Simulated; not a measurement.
**Hf2Pd2Se2Br2O3 (Cm) at 2 levels of theory**

One geometry, relaxed with PBE; plane waves with PAW potentials, scalar-relativistic. No spin polarisation. Gaps are the least over mesh and band path; pressure is positive in compression.

```
Hf Pd Se Br O
1.0
     7.58665   -1.70971   -1.17576
     7.58665    1.70971   -1.17576
    -2.02446    0.00000   13.05155
Hf Pd Se Br O
2 2 2 2 3
Direct
  0.94515 0.94515 0.06144
  0.60628 0.60628 0.28309
  0.17921 0.17921 0.50964
  0.32286 0.32286 0.74307
  0.92232 0.92232 0.84566
  0.78991 0.78991 0.58800
  0.58645 0.58645 0.04520
  0.24604 0.24604 0.28651
  0.59701 0.59701 0.42127
  0.38554 0.38554 0.07302
  0.03093 0.03093 0.22169
```

| level | cutoff (eV) | k mesh | gap (eV) | pressure (GPa) |
| --- | --- | --- | --- | --- |
| PBE | 420 | 8×8×2 | 0.64 | 0.0 |

Q: What comes out on the same cell with r2SCAN?

A:
```
 level  cutoff (eV)  k mesh  gap (eV)  pressure (GPa)
r2SCAN          500   8×8×2      0.80            -1.5
```

Spin-orbit coupling matters for the bands of heavy elements and is left out. The cell holds layers, chains or molecules and no dispersion correction was added, so their binding is poorly described.

It was reached by relaxing an invented guess, and it needn't be the stable form of this composition.

Wall times with 11 atoms in the input, where recorded: PBE single point, 1.7 min on 5 threads; r2SCAN single point, 2.6 min on 5 threads; PBE cell relaxation (2 runs), 15 s to 6.3 min each on 1 to 16 threads. They ran on Intel Xeon 6975P-C (Granite Rapids). Each time covers all that its run computed. The hosts were shared, and the program was a development build.
